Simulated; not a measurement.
An input:

```yaml
crystal:
  lattice:
    - [2.5692628132, 0.0, 0.0]
    - [0.0, 2.5692628132, 0.0]
    - [0.0, 0.0, 3.6334863158]
  atoms:
    - { symbol: Cr, position: [0.0, 0.0, 0.0], spin: 1.5 }
    - { symbol: Cr, position: [0.5, 0.5, 0.5], spin: -1.5 }
hamiltonian:
  xc: lda
  pseudopotentials:
    kind: paw
    paw:
      Cr: "pseudopotentials/Cr.paw"
basis:
  ecutwfc: 420
  fft_grid_basis: typed
kpoints:
  mp_grid: { grid: [12, 12, 9], shift: [0, 0, 0] }
magnetization:
  spin_polarized: true
scf:
  occupations: { method: fermi_dirac, width: 0.05 }
relax:
  max_steps: 60
  f_tol: 0.01
  cell: {}
```

and its output:

```
Warning: the record states the generating functional pbe (its physics header spells it `PBE`), which answers neither for hamiltonian.xc's functional nor for the lda family's — results may be inconsistent (PPs are generated against a specific XC)
Engine: dft, aarch64-unknown-linux-gnu
Pseudopotentials: kind: paw
Pseudopotential: Cr, paw, valence charge 14, recommended cutoff 420 eV (normal) 
Functional definition: SPW92
  exchange = slater_x
  correlation = pw_c
Crystal: 2 atoms, lattice volume = 23.985 Å³
Basis set: ecut = 420 eV, 481 PW (Γ)
Bands: 20, of which v1, the nominal top of the filled ones, is band 14 counted from 1 (13 counted from 0)
Symmetry: 16 space group operations
Space group: P4/mmm (ITA 123), of the structure as read, at distance tolerance 2.9e-5 Å
Magnetic group: BNS 123.350 (UNI 1010), of the structure as read, at distance tolerance 2.9e-5 Å
k-points: 140 of 1296
Non-local potential: Cr, projectors of the file, l = 0: 3, l = 1: 2, l = 2: 3, l = 3: 1
PAW form: soft (Blöchl's): semilocal exchange-correlation on the pseudo side does not see the compensation charge
PAW frozen core: Cr, regenerated for the run's functional, and the local potential with it (the file was generated under x = pbe(κ = 0.804, μ = 0.2195149727645171), c = pbe(β = 0.06672455060314922))
PAW one-centre angular grid: Cr, 590 points (default); XC on 64 Gauss nodes
Initial density: superposition of atomic densities (chi_scale 0.1, normalization cell)
Starting moments: Σ|m| = 3 μB on 2 of 2 sites
Starting magnetic order: antiferromagnet; a translation exchanges its spin sublattices: spin-degenerate at every k-point
Initial wavefunctions: pseudopotential atomic-orbital guess
Functional: x = slater, c = lda
the translation (0.5, 0.5, 0.5) carries every atom to within crystal.symmetry.tolerance of an atom of its element with the starting moment reversed, but both spin channels are solved: the dense FFT box has an odd point count along it
SCF iter   1: F=—  HF=-6649.682576 eV  |F-HF|=—  |Δ(HF+E_count)|=         —  Δρ=1.22e-1 (↑1.22e-1 ↓1.22e-1)  dr2=1.09e1  dr2_m=2.40e-1  M=-0.000 μB ∫|m|=1.951 μB  β_m=0.30  ethr=3.10e-3  ⟨swp⟩=3.5  Hψ=19605  notcnv=0
Mixer restart at iter 1: flushing history
SCF iter   2: F=—  HF=-6646.280395 eV  |F-HF|=—  |Δ(HF+E_count)|=    3.40e0  Δρ=6.50e-2 (↑6.50e-2 ↓6.50e-2)  dr2=3.28e0  dr2_m=7.63e-2  M=-0.000 μB ∫|m|=1.981 μB  β_m=0.45  ethr=3.10e-3  ⟨swp⟩=2.0  Hψ=12710  notcnv=0  defer=140
SCF iter   3: F=—  HF=-6645.041322 eV  |F-HF|=—  |Δ(HF+E_count)|=    1.24e0  Δρ=1.46e-2 (↑1.46e-2 ↓1.46e-2)  dr2=4.59e-2  dr2_m=1.26e-2  M=-0.000 μB ∫|m|=1.899 μB  β_m=0.64  ethr=3.10e-3  ⟨swp⟩=2.3  Hψ=11213  notcnv=0  defer=138
SCF iter   4: F=—  HF=-6645.335849 eV  |F-HF|=—  |Δ(HF+E_count)|=         —  Δρ=6.05e-2 (↑6.05e-2 ↓6.05e-2)  dr2=9.20e-3  dr2_m=8.00e-1  M=-0.000 μB ∫|m|=0.595 μB  β_m=0.64  ethr=1.64e-4  ⟨swp⟩=2.4  Hψ=12872  notcnv=0  defer=94
...
SCF iter   5: F=—  HF=-6645.573131 eV  |F-HF|=—  |Δ(HF+E_count)|=   7.00e-9  Δρ=3.92e-7 (↑3.92e-7 ↓3.92e-7)  dr2=1.08e-10  dr2_m=1.95e-14  M=0.000 μB ∫|m|=0.000 μB  β_m=0.82  ethr=1.12e-12  ⟨swp⟩=2.0  Hψ=4740  notcnv=0
SCF iter   6: F=—  HF=-6645.573131 eV  |F-HF|=—  |Δ(HF+E_count)|=   1.41e-9  Δρ=1.00e-8 (↑1.00e-8 ↓1.00e-8)  dr2=3.46e-14  dr2_m=6.72e-16  M=0.000 μB ∫|m|=0.000 μB  β_m=0.86  ethr=1.00e-12  ⟨swp⟩=2.0  Hψ=4262  notcnv=0
SCF iter   7: F=-6645.573131 eV  HF=-6645.573131 eV  |F-HF|=0.00e0  |Δ(HF+E_count)|=    0.00e0  Δρ=2.12e-8 (↑2.12e-8 ↓2.12e-8)  dr2=3.15e-13  dr2_m=1.85e-17  M=0.000 μB ∫|m|=0.000 μB  ethr=1.00e-12  ⟨swp⟩=2.8  Hψ=8422  notcnv=0
the starting moments were not kept: the SCF closed with an absolute magnetisation of 8.2e-9 μB, where they sum to 3 μB in size (2 sites). That is at most 0.1 of that sum. Measured as dr2_m measures the in/out step, that magnetisation stands 3.5e-17 eV from none, at or under the dr2_threshold of 2.0e-11 eV: it is no larger than a step whose dr2_m would equal this threshold.
SCF 17 converged in 7 iterations: F = -6645.573131 eV  dr2 = 3.15e-13
relax step  17: F+E_penalty+E_count = -6645.57313092 eV  Δ(F+E_penalty+E_count) = -1.143e-4 eV  max|allowed force component| = 1.948e-46 eV/Å  Δτ_max = 0.0000 Å  P = -0.002 GPa  Ω = 22.148 Å³  stress off target by 1.78e-2 GPa  SCF on the basis re-selected at this cell (its energy is not comparable with the rows above)  (7 SCF iters)
basis re-selected at this cell: Δ(F+E_penalty+E_count) = -1.143e-4 eV, ΔP = +0.014 GPa vs the last step (what re-selecting the basis moved, of the pressure what is left beyond the Pulay correction that the steps carried, after the strain that the cell walked since its last selection, with what the two solves' SCF thresholds leave and, on support functions, any second-order correction that the steps lacked; it is no measure of the basis error at this ecutwfc). This SCF's stress stands 1.78e-2 GPa from its target on what of the cell is left free (relax.cell.stress_tol is 5.00e-2 GPa) and its largest allowed force component is 1.95e-46 eV/Å (relax.f_tol is 1.00e-2 eV/Å): within both
SCF converged after 7 iterations
Magnetization: 0.0000 μB (14.0000 up, 14.0000 down)
Absolute magnetization: 0.0000 μB (∫|ρ↑−ρ↓|, with the PAW one-centre terms)
Spin contamination: 0.0000 ħ² per cell (⟨S²⟩ above its minimum at these occupations)
Per-site moments (μB) at R_I (Å): [(-3.7141324538376087e-9, 0.9527807422763495), (3.7141324538376087e-9, 0.9527807422763495)]
Free energy (F): -6645.573131 eV
Harris-Foulkes:  -6645.573131 eV  (|F-HF|=0.00e0)
Internal energy: -6645.553714 eV  (E = F + TS)
E sigma→0 (E₀):  -6645.563423 eV
Entropy (-TS):   -0.019417 eV (-9.708 meV/atom)
Fermi energy:    20.151487 eV
--- Per-component energies (eV) ---
  E_band       = -264.830933
  E_kinetic    = 691.395725
  E_local      = -2308.070538  (includes V_loc(G=0)·N_el)
  E_nonlocal   = 168.636970
  E_hartree    = 1012.345603
  E_xc         = -279.389667
  E_vxc        = -358.429139  (∫ρ·V_xc dr)
  E_paw        = -2283.377584  (= ΣΔE_a)
  E_vpaw       = -483.055821  (= ΣTr[D̂ρ^β])
  E_aug_tail   = 0.000697  (compensation charges beyond the density's cutoff)
  E_ewald      = -3647.825170
  E_core_change = 0.730249  (= ΣΔE_core)
  E_smearing   = -0.019417  (= −TS)
  E_closure    = 0.000000  (closes the sum)
  Σ components = -6645.573131   (vs F -6645.573131, Δ=0.00e0)
--- Forces (eV/Å), atoms counted from 1 ---
  atom   1  Cr     0.00000000    -0.00000000     0.00000000
  atom   2  Cr     0.00000000    -0.00000000     0.00000000
  max |Σ_I F_I| component: 6.61e-30 eV/Å
--- Stress (GPa, compression-positive) ---
       -0.011546       0.000000       0.000000
        0.000000      -0.011546       0.000000
        0.000000       0.000000       0.017778
  P = ⅓ Tr σ = -0.0018 GPa (-0.018 kbar)
--- Relaxed structure (15 steps of the walk, 15 accepted, 2 SCFs on fresh bases) ---
  F+E_penalty+E_count = -6645.57313092 eV   max|allowed force component| = 1.948e-46 eV/Å   (the final SCF, on the basis selected at the relaxed cell)
  cell:  # Å, volume = 22.1485 Å³
    - [2.309771496427514, 2.627331794215575e-33, 0.0]
    - [6.541519977434698e-34, 2.309771496427514, 0.0]
    - [0.0, 0.0, 4.151509101716062]
  atoms:
    - { symbol: Cr, position: [-3.7011702545790683e-34, 2.2488008685288114e-34, 0.0] }
    - { symbol: Cr, position: [0.5, 0.5, 0.5] }
```

The run behind this (2 atoms in its input) needed 60 s on 2 threads of Arm Neoverse V2. The host was shared with other jobs. The program was a development build.
